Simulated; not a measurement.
Kick test of a cell of Si2GeO6

It was reached by relaxing an invented guess, and it needn't be the stable form of this composition.

Method: DFT PBE, scalar-relativistic, plane waves, PAW. Cutoff 420 eV; k points 6×6×4 on the computed 9-atom cell (Γ-centred); Gaussian smearing, width 0.02 eV; no spin polarisation.

The cell below (9 atoms, space group C222 (No. 21)) is relaxed within its symmetry.

```xyz
9
Lattice="2.5846 -4.5529 0.0000 2.5846 4.5529 0.0000 0.0000 0.0000 5.6953" Properties=species:S:1:pos:R:3 pbc="T T T"
Si    1.2923   -2.2764    1.9144
Si    1.2923    2.2764    3.7809
Ge    2.5846    0.0000    0.0000
O     3.6614   -0.9545    4.7049
O     2.5846    2.5692    2.8476
O     3.6614    0.9545    0.9903
O     1.5079    0.9545    4.7049
O     2.5846   -2.5692    2.8476
O     1.5079   -0.9545    0.9903
```

For the test it was strained at random (σ = 1.5 % a component), the atoms were moved at random (σ = 0.05 Å), and all was relaxed again on a coarse 4×4×4 mesh (in the run’s order of axes) with 0.10 eV smearing, with no symmetry imposed.

Question: Is the structure stable against such a distortion?

Answer: It doesn't return. The energy falls by 16 meV/atom on that mesh, the volume changes by -8.4 %, and the end has space group C2 (No. 5) at a loose tolerance. Relaxed again on a 6×6×4 mesh with 0.02 eV smearing, the new structure lies 16 meV/atom below the first (mesh in the axes of the run's cell; the cell below is made exact in the group named). Space group C2 (No. 5), monoclinic, a = 8.806 Å, b = 5.000 Å, c = 5.573 Å, β = 90.7°. Si is surrounded by 4 O at 1.63–1.64 Å; Ge has 4 O at 1.75–1.76 Å; O on its first site is surrounded by 1 Si at 1.63 Å and 1 Ge at 1.76 Å; around O on its second site lie 2 Si at 1.63 Å; 1 more site not described.

```
CELL_PARAMETERS angstrom
4.40303 -2.49976 0.00000
4.40303 2.49976 0.00000
-0.06336 0.00000 5.57252
ATOMIC_POSITIONS crystal
Si 0.00168 0.53334 0.33702
Si 0.46666 0.99832 0.66298
Ge 0.52973 0.47027 0.00000
O 0.39517 0.74114 0.76744
O 0.14900 0.27740 0.54999
O 0.25886 0.60483 0.23256
O 0.59597 0.11875 0.88264
O 0.72260 0.85100 0.45001
O 0.88125 0.40403 0.11736
```

Wall times with 9 atoms in the input, where recorded: PBE single point, 4.5 s; PBE cell relaxation (3 runs), 38 s to 1.9 min each. They ran on one thread of Intel Xeon 6975P-C (Granite Rapids). Launch command: `dft run input.yaml --threads 1 --pin off --max-ram 2560MiB --backend cpu --events-out ev --progress --plain --runs-dir out`. Each time covers all that its run computed. The hosts were shared with other jobs. The program was a development build.
